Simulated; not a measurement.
# Structure optimisation: selenium, simple cubic

The calculation used DFT, revPBE, plane waves (420 eV) with PAW, scalar-relativistic. (PAW data from PBE, frozen cores regenerated.)

k-point mesh 11×11×11, Fermi-Dirac smearing 0.1 eV, no spin polarisation. Cell and atoms relax.

Starting structure:

```yaml
crystal:
  lattice:
    - [2.8664900032, 0.0, 0.0]
    - [0.0, 2.8664900032, 0.0]
    - [0.0, 0.0, 2.8664900032]
  atoms:
    - { symbol: Se, position: [0.0, 0.0, 0.0] }
hamiltonian:
  xc: revpbe
  pseudopotentials:
    kind: paw
    paw:
      Se: "pseudopotentials/Se.paw"
basis:
  ecutwfc: 420
  fft_grid_basis: typed
kpoints:
  mp_grid: { grid: [11, 11, 11], shift: [0, 0, 0] }
magnetization:
  spin_polarized: false
scf:
  occupations: { method: fermi_dirac, width: 0.1 }
relax:
  max_steps: 60
  f_tol: 0.01
  cell: {}
```

What cell does the relaxation end in?

Pm-3m with a = 2.848 Å; 23.11 Å³ per atom against 23.55 at the start (-1.9 %).

How much energy does the relaxation gain?

1.7 meV per atom.

Path of the relaxation (the plane waves are chosen anew near the end, which can shift the energy a little):

```csv
step,E − E(final) (meV/atom),V (Å³/atom),P (GPa),max force (eV/Å)
0,1.74,23.553,-1.21,0.000
1,0.44,22.873,0.67,0.000
2,-0.02,23.110,-0.02,0.000
3,0.00,23.110,-0.02,0.000
```

Time and hardware: the revPBE relaxation behind this took 1.8 s of wall time on 2 threads (processor not recorded). The program was a development build.
